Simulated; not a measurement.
ThTeO (PbFCl-type structure)

Computed with an electronic-structure code (plane waves, PAW, 420 eV cutoff): PBE, scalar-relativistic, no spin polarisation, Γ-centred 8×8×4 mesh, 0.05 eV Gaussian smearing; PAW files: the program's generated set soft_2.

```
Th O Te
1.0
     4.03653    0.00000    0.00000
     0.00000    4.03653    0.00000
     0.00000    0.00000    9.12560
Th O Te
2 2 2
Direct
  0.50000 0.00000 0.14467
  0.00000 0.50000 0.85533
  0.00000 0.00000 0.00000
  0.50000 0.50000 0.00000
  0.50000 0.00000 0.67516
  0.00000 0.50000 0.32484
```

The Crystallography Open Database holds a cell of this formula and space group, from which this one stands far in volume, proportions or bonds. The database's entry of this formula in the relaxed cell's space group, P4/nmm, has axes of 4.117 × 4.117 × 7.529 Å and 21.27 Å³/atom (2012), the relaxed one 4.037 × 4.037 × 9.126 Å and 24.78.

The geometry was relaxed with PBE and stays fixed; the gap of the first row includes a band path, the others are on their meshes. A negative pressure means that the level wants a smaller cell.

| level | k-mesh | gap (eV) | P (GPa) | f electrons (Löwdin) | rough cost (core-min) |
| --- | --- | --- | --- | --- | --- |
| PBE | 8×8×4 | 0.74 | 0.0 | 0.71 | – |
| r²SCAN | 8×8×4, 500 eV | 1.11 | -0.4 | 0.67 | 0.8 |

**Question.** One more run on this cell gave a gap of 0.68 eV, a pressure of -3.6 GPa. Which level was it?
A. PBE with spin–orbit coupling (8×8×4)
B. PBEsol (8×8×4)
C. LDA (8×8×4)
D. HSE06 (4×4×2)

**Answer.** B.

**Question.** One more run on this cell gave a gap of 0.69 eV, a pressure of -5.6 GPa. Which level was it?
A. PBEsol (8×8×4)
B. HSE06 (4×4×2)
C. LDA (8×8×4)
D. PBE with spin–orbit coupling (8×8×4)

**Answer.** C.

The levels offered and not asked for:
```json
{"level": "PBE with spin–orbit coupling", "k-mesh": "8×8×4", "gap (eV)": "0.44", "P (GPa)": "-0.1", "f electrons (Löwdin)": "0.69", "rough cost (core-min)": "4"}
{"level": "HSE06", "k-mesh": "4×4×2", "gap (eV)": "1.46", "P (GPa)": "-1.7", "f electrons (Löwdin)": "0.58", "rough cost (core-min)": "1.9"}
```

**Reading the ladder.**

The pressures rise from LDA over PBEsol to PBE. The gradient terms favour an uneven density and so weaken the binding; PBEsol's are smaller than PBE's, and LDA has none.

Spin–orbit coupling narrows the gap on the mesh by 0.30 eV: it mixes and splits the levels near the band edges, and the outer parts move into the gap.

HSE06 widens the gap from 0.74 to 1.46 eV (meshes differ): its quarter of short-range exact exchange removes part of the self-interaction that holds occupied states too high in PBE.

Kohn–Sham gaps of semilocal functionals lie under measured ones, often by a third or more. The structure is layered, and this functional has no dispersion term, so the layers' spacing is poorly fixed, often too long, and so is what hangs on it.

The hybrid's mesh is coarser. The hybrid's pressure is less tightly converged. Pressures are a third of the stress tensor's trace; costs are rough, on shared cores (Arm Neoverse V2).
